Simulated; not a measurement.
input.yaml

```yaml
crystal:
  lattice:
    - [-2.6617055174, 2.6617055174, 2.6617055174]
    - [2.6617055174, -2.6617055174, 2.6617055174]
    - [2.6617055174, 2.6617055174, -2.6617055174]
  atoms:
    - { symbol: K, position: [0.0, 0.0, 0.0] }
hamiltonian:
  xc: blyp
  pseudopotentials:
    kind: paw
    paw:
      K: "pseudopotentials/K.paw"
basis:
  ecutwfc: 420
  fft_grid_basis: typed
kpoints:
  mp_grid: { grid: [14, 14, 14], shift: [0, 0, 0] }
magnetization:
  spin_polarized: false
scf:
  occupations: { method: fermi_dirac, width: 0.1 }
```

Output

```
Engine: dft, x86_64-unknown-linux-gnu
Pseudopotentials: kind: paw
Pseudopotential: K, paw, valence charge 9, recommended cutoff 420 eV (normal) 
Functional definition: BLYP
  parameter beta = 0.0042
  parameter a = 0.04918
  parameter b = 0.132
  parameter c = 0.2533
  parameter d = 0.349
  exchange = b88_x(beta = beta)
  correlation = lyp_c(a = a, b = b, c = c, d = d)
Crystal: 1 atoms, lattice volume = 75.429 Å³
Basis set: ecut = 420 eV, 1481 PW (Γ), exchange–correlation on 64×64×64 points (8 copies of the dense FFT grid, shifted against one another)
Bands: 9, of which v1, the nominal top of the filled ones, is band 5 counted from 1 (4 counted from 0)
Symmetry: 48 space group operations
Space group: Im-3m (ITA 229), of the structure as read, at distance tolerance 4.2e-5 Å
k-points: 104 of 2744
Non-local potential: K, projectors of the file, l = 0: 3, l = 1: 2, l = 2: 2
PAW form: soft (Blöchl's): semilocal exchange-correlation on the pseudo side does not see the compensation charge
PAW frozen core: K, regenerated for the run's functional, and the local potential with it (the file was generated under x = pbe(κ = 0.804, μ = 0.2195149727645171), c = pbe(β = 0.06672455060314922))
PAW one-centre angular grid: K, 110 points (default); XC on 64 Gauss nodes
Initial density: superposition of atomic densities (neutral atoms: chi_scale 0, normalization atom), corrected by the library's trained network
Initial wavefunctions: pseudopotential atomic-orbital guess
Functional: x = b88, c = lyp
SCF iter   1: F=—  HF=-1543.485368 eV  |F-HF|=—  |Δ(HF+E_count)|=         —  Δρ=2.40e-3  dr2=1.66e-3  ethr=1.77e-3  ⟨swp⟩=5.2  Hψ=6894  notcnv=0
SCF iter   2: F=—  HF=-1543.485351 eV  |F-HF|=—  |Δ(HF+E_count)|=   1.71e-5  Δρ=1.36e-3  dr2=6.91e-4  ethr=1.84e-5  ⟨swp⟩=1.4  Hψ=1826  notcnv=0
SCF iter   3: F=—  HF=-1543.485897 eV  |F-HF|=—  |Δ(HF+E_count)|=   5.47e-4  Δρ=3.41e-4  dr2=8.57e-5  ethr=7.67e-6  ⟨swp⟩=2.6  Hψ=1450  notcnv=0
SCF iter   4: F=—  HF=-1543.485988 eV  |F-HF|=—  |Δ(HF+E_count)|=   9.02e-5  Δρ=1.22e-4  dr2=2.72e-5  ethr=9.52e-7  ⟨swp⟩=2.6  Hψ=1448  notcnv=0
SCF iter   5: F=—  HF=-1543.486068 eV  |F-HF|=—  |Δ(HF+E_count)|=   8.05e-5  Δρ=1.06e-4  dr2=9.27e-6  ethr=3.03e-7  ⟨swp⟩=2.8  Hψ=1327  notcnv=0
SCF iter   6: F=—  HF=-1543.486077 eV  |F-HF|=—  |Δ(HF+E_count)|=   8.78e-6  Δρ=4.44e-5  dr2=1.37e-6  ethr=1.03e-7  ⟨swp⟩=2.7  Hψ=1407  notcnv=0
SCF iter   7: F=-1543.486077 eV  HF=-1543.486077 eV  |F-HF|=9.11e-9  |Δ(HF+E_count)|=   7.83e-9  Δρ=5.64e-6  dr2=2.09e-8  ethr=1.11e-9  ⟨swp⟩=1.0  Hψ=2763  notcnv=0
SCF 1 converged in 7 iterations: F = -1543.486077 eV  dr2 = 2.09e-8
SCF converged after 7 iterations
Free energy (F): -1543.486077 eV
Harris-Foulkes:  -1543.486077 eV  (|F-HF|=9.11e-9)
Internal energy: -1543.460150 eV  (E = F + TS)
E sigma→0 (E₀):  -1543.473113 eV
Entropy (-TS):   -0.025927 eV (-25.927 meV/atom)
Fermi energy:    2.081104 eV
--- Per-component energies (eV) ---
  E_band       = -141.726685
  E_kinetic    = 252.008756
  E_local      = -760.848849  (includes V_loc(G=0)·N_el)
  E_nonlocal   = 13.650378
  E_hartree    = 271.738599
  E_xc         = -132.161654
  E_vxc        = -160.671597  (∫ρ·V_xc dr)
  E_paw        = -789.183568  (= ΣΔE_a)
  E_vpaw       = -29.338489  (= ΣTr[D̂ρ^β])
  E_aug_tail   = -0.000003  (compensation charges beyond the density's cutoff)
  E_ewald      = -398.682101
  E_core_change = 0.018291  (= ΣΔE_core)
  E_smearing   = -0.025927  (= −TS)
  E_closure    = 0.000000  (closes the sum)
  Σ components = -1543.486077   (vs F -1543.486077, Δ=0.00e0)
```

Run time: the run behind this needed 5.1 s of wall time on one thread (processor not recorded). The program was a development build.
